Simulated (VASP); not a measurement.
ThAs: single point with PBE

ThAs:

```
CELL_PARAMETERS angstrom
0.00000 2.98600 2.98600
2.98600 0.00000 2.98600
2.98600 2.98600 0.00000
ATOMIC_POSITIONS crystal
Th 0.50000 0.50000 0.50000
As 0.00000 0.00000 0.00000
```

The cell comes from a database or a generator and needn't be the stable form of this composition.

```yaml
Program: VASP 6.6.1
Task: single point
Functional: PBE
Potentials_or_basis: VASP PAW PBE potentials, release 64 (Th, As)
Cutoff: 520 eV
k_mesh: 6 × 6 × 6
Occupations: gaussian, width 0.05 eV
Spin: no spin polarisation
Dipole_correction: no
Further_INCAR_settings: ALGO = Normal; EDIFF = 1e-06; NBANDS = 16
```

```json
{
 "Pressure": "2.2 GPa",
 "Band gap on the k mesh": "none (metal or under the smearing width)"
}
```

Levels at points of the mesh, in eV from the Fermi level:
```
           k point  band 5  band 6  band 7  band 8  band 9  band 10  band 11  band 12
(0.00, 0.00, 0.00)  -11.73   -1.68   -1.68   -1.68    0.02     0.02     0.02     1.01
(0.50, 0.00, 0.00)   -9.74   -5.31   -3.50   -3.50    0.82     1.38     1.38     2.05
(0.50, 0.50, 0.00)  -11.20   -2.21   -2.07   -1.68   -1.68     1.65     1.72     1.92
```

It took 20 s on 1 thread of AMD EPYC 7R13 Processor (Zen 3), with other jobs on the host, peak memory 0.16 GiB.

Caveat: spin-orbit coupling is left out, which moves the levels of the heavy elements.
